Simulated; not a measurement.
# ZrRe3: from a trial structure to a relaxed crystal

Theory: DFT PBE, scalar-relativistic, plane waves, PAW. Cutoff 420 eV, Γ-centred k mesh, Gaussian smearing, no spin polarisation in the final step.

ZrRe3 was placed on the Na3As structure type (P6_3/mmc, No. 194), with Zr in place of As, Re in place of Na, at a guessed volume.

```yaml
crystal:
  lattice:
    - [4.49360, 0.00000, 0.00000]
    - [-2.24680, 3.89157, 0.00000]
    - [0.00000, 0.00000, 7.85042]
  atoms:
    - { symbol: Zr, position: [0.33333, 0.66667, 0.25000] }
    - { symbol: Zr, position: [0.66667, 0.33333, 0.75000] }
    - { symbol: Re, position: [0.00000, 0.00000, 0.25000] }
    - { symbol: Re, position: [0.00000, 0.00000, 0.75000] }
    - { symbol: Re, position: [0.33333, 0.66667, 0.58330] }
    - { symbol: Re, position: [0.66667, 0.33333, 0.08330] }
    - { symbol: Re, position: [0.33333, 0.66667, 0.91670] }
    - { symbol: Re, position: [0.66667, 0.33333, 0.41670] }
```

Steps on the 6×6×2 mesh (8 atoms). 7 of 8 steps are shown, and the free energy counts from the last. Trial steps that were taken back and renewals of the plane-wave basis can be among the rows.

| step | ΔF (meV/atom) | V (Å³/atom) | P (GPa) | largest force component (eV/Å) |
| --- | --- | --- | --- | --- |
| 1 | 21.4 | 17.16 | 4.82 | 0.679 |
| 2 | 45.6 | 18.39 | -9.85 | 1.081 |
| 3 | 3.5 | 17.57 | -0.93 | 0.186 |
| 4 | 1.6 | 17.50 | 0.22 | 0.186 |
| 5 | 2.0 | 17.47 | 1.51 | 0.080 |
| 6 | 0.5 | 17.52 | 0.41 | 0.075 |
| 8 | 0.0 | 17.57 | 0.02 | 0.003 |

Steps on the 12×12×6 mesh (8 atoms). 5 of 6 steps are shown, and the free energy counts from the last.

```
step  ΔF (meV/atom) V (Å³/atom) P (GPa) largest force component (eV/Å)
   1            3.2        17.57     0.24                           0.011
   2            1.5        17.48     1.37                           0.232
   3            0.4        17.65    -1.13                           0.026
   4            0.0        17.57    -0.03                           0.008
   6            0.0        17.56     0.00                           0.000
```

A final relaxation ran on a 12×12×6 mesh. The relaxed crystal, P6_3/mmc (No. 194):

```
Zr Re
1.0
     4.57207    0.00000    0.00000
    -2.28604    3.95953    0.00000
     0.00000    0.00000    7.76079
Zr Re
2 6
Cartesian
  0.0000 2.6397 1.9402
  2.2860 1.3198 5.8206
  0.0000 0.0000 1.9402
  0.0000 0.0000 5.8206
  0.0000 2.6397 4.5279
  2.2860 1.3198 0.6475
  0.0000 2.6397 7.1133
  2.2860 1.3198 3.2329
```

* Volume per atom: 17.56 Å³
* Density: 15.36 g/cm³
* Energy over the elements: 0.97 eV/atom
* Gap on the 12×12×6 mesh: 0 eV (a metal)

The zero of energy is the elements' standard structures at the same level; no fitted shifts are applied.

The final run used a 12×12×6 mesh on its 8-atom cell and 0.10 eV smearing. For metals, differences of a few meV/atom aren't resolved. Spin–orbit coupling is left out.

A structure relaxed within its symmetry needn't be a true minimum.

Cost: 3 runs of about 3 core-minutes in all, on Intel Xeon 6975P-C (Granite Rapids) (shared hosts).